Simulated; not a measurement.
## A plane-wave run on GeAuO3

input.yaml

```yaml
crystal:
  lattice:
    - [5.403572, -0.151693, -0.11701]
    - [-2.833156, 4.637195, 0.064373]
    - [-0.023864, -3.034443, 4.935827]
  atoms:
    - { symbol: O, position: [0.556971, 0.476625, 0.794755] }
    - { symbol: O, position: [0.281604, 0.791181, 0.733102] }
    - { symbol: O, position: [0.97183, 0.252856, 0.791873] }
    - { symbol: O, position: [0.395931, 0.483758, 0.196715] }
    - { symbol: O, position: [0.670424, 0.121896, 0.189962] }
    - { symbol: O, position: [0.084558, 0.761013, 0.17452] }
    - { symbol: Ge, position: [0.398931, 0.707828, 0.03937] }
    - { symbol: Ge, position: [0.610478, 0.287636, 0.984157] }
    - { symbol: Au, position: [0.118722, 0.24278, 0.400096] }
    - { symbol: Au, position: [0.850678, 0.73608, 0.605571] }
kpoints:
  mp_grid: { grid: [4, 5, 4], shift: [0.0, 0.0, 0.5] }
magnetization:
  spin_polarized: false
scf:
  occupations: { method: gaussian, width: 0.256 }
  lower_state_search: "off"
  max_iter: 200
hamiltonian:
  pseudopotentials: { kind: paw }
  xc: revpbe
basis:
  ecutwfc: 420
  fft_grid_basis: typed
output:
  forces: true
  stress: true
  eigenvalues: true
  populations: true
  elf: true
  write_potential: true
  volumetric_format: npy
  dos:
    e_range: [-12, 8]
    de: 0.05
    projected: { site_lists: { Au: [Au], Ge: [Ge], O: [O] } }
checkpoint:
  read: saved_state
```

The saved state is an earlier solution for the same cell, perhaps on another mesh. 

Excerpt of what it printed:

```
Pseudopotentials: kind: paw
Pseudopotential: O, paw, valence charge 6, recommended cutoff 420 eV (normal), O.paw
Pseudopotential: Ge, paw, valence charge 14, recommended cutoff 420 eV (normal), Ge.paw
Pseudopotential: Au, paw, valence charge 19, recommended cutoff 420 eV (normal), Au.paw
Functional definition: revPBE
  exchange = pbe_x(kappa = kappa, mu = beta*pi^2/3)
  correlation = pbe_c(beta = beta)
Crystal: 10 atoms, lattice volume = 121.595 Å³
Basis set: ecut = 420 eV, 2373 PW (Γ), exchange–correlation on 80×80×80 points (8 copies of the dense FFT grid, shifted against one another)
Bands: 62, of which v1, the nominal top of the filled ones, is band 51 counted from 1 (50 counted from 0)
Symmetry: 1 space group operations
Space group: P1 (ITA 1), of the structure as read, at distance tolerance 5.0e-5 Å
k-points: 40 of 80 (time reversal used)
Initial density: read from a saved state, or passed on in memory by an earlier SCF of this step, an earlier step, the calling program or the single point that the run made first
Functional: x = revpbe(κ = 1.245, μ = 0.2195), c = pbe(β = 0.0667)
Free energy (F): -38318.4950 eV
Harris-Foulkes:  -38318.4950 eV  (|F-HF|=6.66e-9)
Internal energy: -38318.2849 eV  (E = F + TS)
E sigma→0 (E₀):  -38318.3900 eV
Entropy (-TS):   -0.2100 eV (-21.001 meV/atom)
Fermi energy:    10.7553 eV
--- Forces (eV/Å), atoms counted from 1 ---
  atom   1  O     -0.3630    -0.3983     0.9465
  atom   2  O      0.4041     0.9508     0.9543
  atom   3  O     -0.8205     0.0462    -0.3967
  atom   4  O      2.4860    -0.8899     0.3016
  atom   5  O      0.9334     5.0874     2.7530
  atom   6  O     -1.1008    -1.1076     0.1669
  atom   7  Ge    -3.8661    -5.4786    -4.5489
  atom   8  Ge     1.2067     1.6724    -1.2400
  atom   9  Au     0.7532    -0.6507     0.8795
  atom  10  Au     0.3670     0.7683     0.1838
--- Stress (GPa, compression-positive) ---
        1.7356       2.1042       7.1369
        2.1042       9.4521      -0.7354
        7.1369      -0.7354       9.1831
  P = ⅓ Tr σ = 6.7903 GPa (67.903 kbar)
--- Löwdin populations: 10 sites ---
  site symbol       q [e]
     0      O      6.7156
     1      O      6.7279
     2      O      6.6746
     3      O      6.7113
     4      O      6.7363
     5      O      6.6924
     6     Ge     12.5310
     7     Ge     12.6750
     8     Au     17.9806
     9     Au     18.0800
  spilling = 0.0047 (of n_electrons = 102.0000)
```

Origin: a cell with some sites substituted, so it need not be a known compound. Caveats: many states at the Fermi level without spin polarisation, so a magnetic state may lie lower; the k mesh is coarse if the cell is a metal; atoms or cell far from equilibrium; wide smearing; forces of this functional can be a tenth off on these datasets.

Timing: the run behind this (10 atoms in its input) took 47 s (wall time) on 2 threads (processor not recorded). The program was a development build.
